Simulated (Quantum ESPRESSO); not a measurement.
# C(111), H on both faces, stepped through the number of bilayers, part 2 of 10

Wanted: a table for C(111), H on both faces against the number of bilayers, and what can be fitted to it.

Quantum ESPRESSO 7.5; plane-wave DFT, PBE, GBRV ultrasoft pseudopotentials.

So far. Step 2 (Relaxing cell and ions of the reference):  The last row is no step: it is a fresh SCF in the final cell with a new plane-wave basis, -0 meV from the row before. The relaxed cell has a = 3.572 Å (conventional setting).

### 3. SCF with pw.x of the reference

A bulk run at that cell gives the reference energy and levels.

Input file ref.bulk.in:

```
&control
  prefix = 'ref.bulk'
  outdir = './out'
  pseudo_dir = './pseudo'
  calculation = 'scf'
  tprnfor = .true.
/
&system
  ibrav = 0
  nat = 6
  ntyp = 1
  ecutwfc = 40
  ecutrho = 200
  occupations = 'smearing'
  smearing = 'fd'
  degauss = 0.002
  nbnd = 16
/
&electrons
  conv_thr = 1e-09
  mixing_beta = 0.4
  electron_maxstep = 120
/
ATOMIC_SPECIES
  C   12.0110  c_pbe_v1.2.uspp.F.UPF
CELL_PARAMETERS angstrom
  2.52546400400000 0.00000000000000 0.00000000000000
  -1.26273200200000 2.18711598400000 0.00000000000000
  0.00000000000000 0.00000000000000 6.18605516100000
ATOMIC_POSITIONS crystal
  C   0.000000000000 0.000000000000 0.000000036300
  C   0.333333333300 0.666666666700 0.083333334900
  C   0.333333333300 0.666666666700 0.333333418400
  C   0.666666666700 0.333333333300 0.416666692800
  C   0.666666666700 0.333333333300 0.666666620400
  C   0.000000000000 0.000000000000 0.749999897200
K_POINTS automatic
  10 10 4 0 0 0
```

Launch:

```sh
> OMP_NUM_THREADS=1 mpirun -n 4 pw.x -nk 4 -in ref.bulk.in > ref.bulk.out
```

What it wrote:

```text
[banner, memory and clock lines left out]
Program PWSCF v.7.5 starts
[citation notice left out]

[...]
Message from routine setup:
[...]
bravais-lattice index     =            0
     lattice parameter (alat)  =       4.7724  a.u.
     unit-cell volume          =     230.5809 (a.u.)^3
     number of atoms/cell      =            6
     number of atomic types    =            1
     number of electrons       =        24.00
     number of Kohn-Sham states=           16
     kinetic-energy cutoff     =      40.0000  Ry
     charge density cutoff     =     200.0000  Ry
     scf convergence threshold =      1.0E-09
     mixing beta               =       0.4000
     number of iterations used =            8  plain     mixing
     Exchange-correlation= SLA  PW   PBE  PBE
                           (   1   4   3   4   0   0   0)

[...]
PseudoPot. # 1 for C  read from file:
     ./pseudo/c_pbe_v1.2.uspp.F.UPF
     Pseudo is Ultrasoft + core correction, Zval =  4.0
     Generated by new atomic code, or converted to UPF format
     Using radial grid of  721 points,  4 beta functions with:
                l(1) =   0
                l(2) =   0
                l(3) =   1
                l(4) =   1
     Q(r) pseudized with  8 coefficients,  rinner =    1.100   1.100   1.100

     atomic species   valence    mass     pseudopotential
     C                 4.00    12.01100     C ( 1.00)

      6 Sym. Ops. (no inversion) found

[...]
number of k points=    50  Fermi-Dirac smearing, width (Ry)=  0.0020
[...]
Dense  grid:    11045 G-vectors     FFT dimensions: (  24,  24,  54)

     Smooth grid:     7967 G-vectors     FFT dimensions: (  20,  20,  48)

     Initial potential from superposition of free atoms

     starting charge      23.9998, renormalised to      24.0000
     Starting wfcs are   24 randomized atomic wfcs

     per-process dynamical memory:    14.2 Mb

     Self-consistent Calculation

     iteration #  1     ecut=    40.00 Ry     beta= 0.40
     Davidson diagonalization with overlap
     ethr =  1.00E-02,  avg # of iterations =  2.5

     total energy              =     -68.90525678 Ry
     estimated scf accuracy    <       0.33898546 Ry

     iteration #  2     ecut=    40.00 Ry     beta= 0.40
[...]
total energy              =     -68.87542758 Ry
     estimated scf accuracy    <       0.08972685 Ry

     iteration #  3     ecut=    40.00 Ry     beta= 0.40
[...]
total energy              =     -68.88333459 Ry
     estimated scf accuracy    <       0.00078763 Ry

     iteration #  4     ecut=    40.00 Ry     beta= 0.40
[...]
total energy              =     -68.88365252 Ry
     estimated scf accuracy    <       0.00008078 Ry

     iteration #  5     ecut=    40.00 Ry     beta= 0.40
[...]
total energy              =     -68.88366807 Ry
     estimated scf accuracy    <       0.00000215 Ry

     iteration #  6     ecut=    40.00 Ry     beta= 0.40
[...]
total energy              =     -68.88366859 Ry
     estimated scf accuracy    <       0.00000029 Ry

     iteration #  7     ecut=    40.00 Ry     beta= 0.40
[...]
total energy              =     -68.88366864 Ry
     estimated scf accuracy    <       0.00000001 Ry

     iteration #  8     ecut=    40.00 Ry     beta= 0.40
[...]
total energy              =     -68.88366865 Ry
     estimated scf accuracy    <          8.3E-09 Ry

     iteration #  9     ecut=    40.00 Ry     beta= 0.40
[...]
End of self-consistent calculation

          k = 0.0000 0.0000 0.0000 (   995 PWs)   bands (ev):

    -8.1260  -5.1215  -5.1215   3.9406   3.9406  10.9633  10.9633  10.9633
    10.9633  13.2740  13.2740  13.2741  18.8554  18.8554  18.8556  21.5359

          k = 0.0000 0.0000 0.1021 (   984 PWs)   bands (ev):

    -7.9344  -6.4173  -3.5502   1.4445   6.7092  10.6054  10.6054  11.5355
    11.5355  12.0537  12.9530  12.9530  19.2763  19.2763  19.5666  21.0472

[...]
the Fermi energy is    16.8267 ev

!    total energy              =     -68.88366865 Ry
     estimated scf accuracy    <          1.2E-10 Ry
     smearing contrib. (-TS)   =      -0.00000000 Ry
     internal energy E=F+TS    =     -68.88366865 Ry

     The total energy is F=E-TS. E is the sum of the following terms:
     one-electron contribution =      24.02144187 Ry
     hartree contribution      =       5.81101994 Ry
     xc contribution           =     -22.09511807 Ry
     ewald contribution        =     -76.62101239 Ry

     convergence has been achieved in   9 iterations

     Forces acting on atoms (cartesian axes, Ry/au):

     atom    1 type  1   force =     0.00000000    0.00000000    0.00000004
     atom    2 type  1   force =     0.00000000    0.00000000    0.00000134
     atom    3 type  1   force =     0.00000000    0.00000000   -0.00000020
     atom    4 type  1   force =     0.00000000    0.00000000    0.00000076
     atom    5 type  1   force =     0.00000000   -0.00000000   -0.00000159
     atom    6 type  1   force =     0.00000000    0.00000000   -0.00000035

     Total force =     0.000002     Total SCF correction =     0.000003
     SCF correction compared to forces is large: reduce conv_thr to get better values

[...]
```

Run time: 2.9 s. Hardware: 4 MPI ranks of Arm Neoverse V1, shared host; peak memory 0.25 GiB; 11 s of CPU time.

This step gave:

* free energy: -937.2101 eV
* Fermi energy: 16.83 eV
* valence top, on the run's zero: 13.27 eV
* conduction bottom, on the run's zero: 17.46 eV
* gap by band count: 4.185 eV

(Continued in part 3 of 10.)

[Logs are printed without paths, hosts, clocks, repeated set-up lines and the standing remarks that a program may print on its own settings, such as how far it seeks lower states.]

[Hosts, paths, dates, database ids (printed as entryN), source tags and the programs' standing remarks are cut or masked in the printed files.]

[Maps of the electrostatic potential energy from the unnamed code leave out the sawtooth potential of an applied field or a dipole correction, so their vacuum need not be flat; planar profiles and work functions include it.]
